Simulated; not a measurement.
Be2C built on the antifluorite prototype, relaxed with r2SCAN. Space group Fm-3m (No. 225), cubic; a = 4.321 Å in the conventional setting, 6.72 Å³ an atom. Around C lie 8 Be at 1.87 Å; around Be lie 4 C at 1.87 Å.

The axes x, y and z are those of this cell:
```
C Be
1.0
     0.00000    2.16049    2.16049
     2.16049    0.00000    2.16049
     2.16049    2.16049    0.00000
C Be
1 2
Direct
  0.00000 0.00000 0.00000
  0.25000 0.25000 0.25000
  0.75000 0.75000 0.75000
```

Unstrained: With PBE the valence top lies at Γ and the conduction bottom at X, 1.173 eV higher; the smallest vertical gap, at Γ, is 4.147 eV. r2SCAN gives an indirect gap of 1.531 eV, from Γ to X; the least direct gap is 4.648 eV at Γ. The HSE06 gap is indirect, 1.912 eV (Γ to X), below the direct gap of 5.144 eV at Γ. Meshes: PBE 10×10×10, r2SCAN 10×10×10, HSE06 8×8×8. Strains are changes of length per length, and xy shears are angles. After each strain the atoms were relaxed again with r2SCAN in this cell and within any symmetry left, so distortions that break it or need a larger cell weren't tested; points keep the names that they have in the unstrained zone. The values are computed, spin-unpolarised, and not measurements.

(1) Estimate what uniaxial -4.0 % along x, other directions held does to the gap.

(2) Apply uniaxial -1.5 % along [111], other directions held. How far does the gap move, against the unstrained cell?

(3) Apply xy shear, engineering strain (angle) +2.5 %. How far does the gap move, against the unstrained cell?

(4) Estimate what isotropic +2.5 % on every length does to the gap.

(5) One strain changed the r2SCAN stress by xx -0.03, yy -0.03, zz -17.19 GPa (compression positive) and the gap by -0.228 eV (PBE), -0.238 eV (r2SCAN), -0.241 eV (HSE06). Which kind of strain was it, and roughly how large?

## Answers

(1) PBE: the gap goes from 1.173 to 0.589 eV (-0.584 eV); the X points, equivalent before, split by 584 meV, and the conduction bottom lies at those like (0, 1/2, 1/2); with r2SCAN the top three valence levels at Γ, degenerate before, become 1+2 from the top over 336 meV. r2SCAN: the gap goes from 1.531 to 0.930 eV (-0.601 eV); the X points, equivalent before, split by 613 meV, and the conduction bottom lies at those like (0, 1/2, 1/2). HSE06: the gap goes from 1.912 to 1.321 eV (-0.591 eV); the X points, equivalent before, split by 603 meV, and the conduction bottom lies at those like (0, 1/2, 1/2). The r2SCAN energy rises by 21.4 meV an atom.

(2) PBE: the gap goes from 1.173 to 1.142 eV (-0.031 eV); with r2SCAN the top three valence levels at Γ, degenerate before, become 1+2 from the top over 52 meV. r2SCAN: the gap goes from 1.531 to 1.501 eV (-0.030 eV). HSE06: the gap goes from 1.912 to 1.893 eV (-0.019 eV). The r2SCAN energy rises by 2.4 meV an atom.

(3) PBE: the gap goes from 1.173 to 1.111 eV (-0.062 eV); the X points, equivalent before, split by 24 meV, and the conduction bottom lies at those like (1/2, 1/2, 0); with r2SCAN the top three valence levels at Γ, degenerate before, become 1+1+1 from the top over 79 meV. r2SCAN: the gap goes from 1.531 to 1.467 eV (-0.064 eV); the X points, equivalent before, split by 25 meV, and the conduction bottom lies at those like (1/2, 1/2, 0). HSE06: the gap goes from 1.912 to 1.861 eV (-0.051 eV); the X points, equivalent before, split by 24 meV, and the conduction bottom lies at those like (1/2, 1/2, 0). The r2SCAN energy rises by 2.8 meV an atom.

(4) PBE: the gap goes from 1.173 to 1.138 eV (-0.035 eV). r2SCAN: the gap goes from 1.531 to 1.491 eV (-0.040 eV). HSE06: the gap goes from 1.912 to 1.859 eV (-0.053 eV). The r2SCAN energy rises by 23.0 meV an atom.

(5) Uniaxial +3.0 % along z, other directions held. The pattern of the stress gives the kind; the size needs the stiffness, so it is an estimate.

The meshes of the hybrids are coarse, so their gaps aren't converged to the digits shown.

The splittings at Γ are without spin-orbit coupling, which regroups them where it is of like size.

Wall times with 3 atoms in the input: PBE single point (6 runs), 0.44 to 0.91 s each; r2SCAN single point (6 runs), 0.8 to 1.6 s each; HSE06 single point (6 runs), 14 to 19 s each. They ran on 4 threads of Arm Neoverse V1. Launch command: `dft run input.yaml --threads 4 --pin off --max-ram 4608MiB --backend cpu --events-out ev --progress --plain --runs-dir out`. Each time covers all that its run computed. The hosts were shared, and the program was a development build.
